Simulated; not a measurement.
Computed with DFT PBE, scalar-relativistic, plane waves, PAW. All cells share a 420 eV cutoff and Γ-centred k meshes spaced about 0.3 Å⁻¹ or finer (0.25 for metals, 2π included). No spin polarisation.

These are static total energies at zero pressure.

Two forms of GeAs₄ were relaxed alike.

A.

```cif
data_structure
_symmetry_space_group_name_H-M 'R-3m:H'
_symmetry_Int_Tables_number 166
_cell_length_a 3.8422
_cell_length_b 3.8422
_cell_length_c 23.6944
_cell_angle_alpha 90.000
_cell_angle_beta 90.000
_cell_angle_gamma 120.000
_cell_volume 302.93
loop_
_atom_site_label
_atom_site_type_symbol
_atom_site_symmetry_multiplicity
_atom_site_Wyckoff_symbol
_atom_site_fract_x
_atom_site_fract_y
_atom_site_fract_z
_atom_site_occupancy
Ge1 Ge 3 a 0.00000 0.00000 0.00000 1
As1 As 6 c 0.66667 0.33333 0.93481 1
As2 As 6 c 0.33333 0.66667 0.86602 1
```

B.

```cif
data_structure
_symmetry_space_group_name_H-M 'I4/m'
_symmetry_Int_Tables_number 87
_cell_length_a 8.2543
_cell_length_b 8.2543
_cell_length_c 3.4975
_cell_angle_alpha 90.000
_cell_angle_beta 90.000
_cell_angle_gamma 90.000
_cell_volume 238.30
loop_
_atom_site_label
_atom_site_type_symbol
_atom_site_symmetry_multiplicity
_atom_site_Wyckoff_symbol
_atom_site_fract_x
_atom_site_fract_y
_atom_site_fract_z
_atom_site_occupancy
Ge1 Ge 2 a 0.00000 0.00000 0.00000 1
As1 As 8 h 0.21618 0.65143 0.50000 1
```

Problem. Which is lower in energy, and by how much?

Solution. A is lower, by 91 meV/atom. A has space group R-3m (No. 166), 20.2 Å³/atom and no gap on its mesh; B has space group I4/m (No. 87), 23.8 Å³/atom and no gap. Counting As atoms around Ge (those within 1.25 times the shortest such distance or 1.15 times the sum of covalent radii, 1.27 where that leaves under three), A has Ge 6 and B has Ge 4. B holds As–As chains (shortest 2.45 Å); in A the shortest As–As distance is 2.71 Å, near bonding range too. The denser one is the lower, and pressure would at first widen the difference. Even the lower one lies +0.12 eV/atom against the reference forms of the elements (uncorrected), so neither is stable at this level. Both come from trial cells of a structure search, whose lowest cell (P-3m1, 23.3 Å³/atom) lies 120 meV/atom below the lower of the two.

Cells relaxed within their symmetry can be saddle points. Some types were kept out of the candidates beforehand, so the set may lack a known form.

Run times: 3 of the runs behind this (PBE cell relaxation; inputs of 5 to 10 atoms) took 2.5 to 4.4 min of wall time each, on one thread of Intel Xeon Platinum 8488C (Sapphire Rapids). Launch command: `dft run input.yaml --threads 1 --pin off --max-ram 2560MiB --backend cpu --events-out ev --progress --plain --runs-dir out`. The hosts were shared, so the times are rough. The program was a development build.
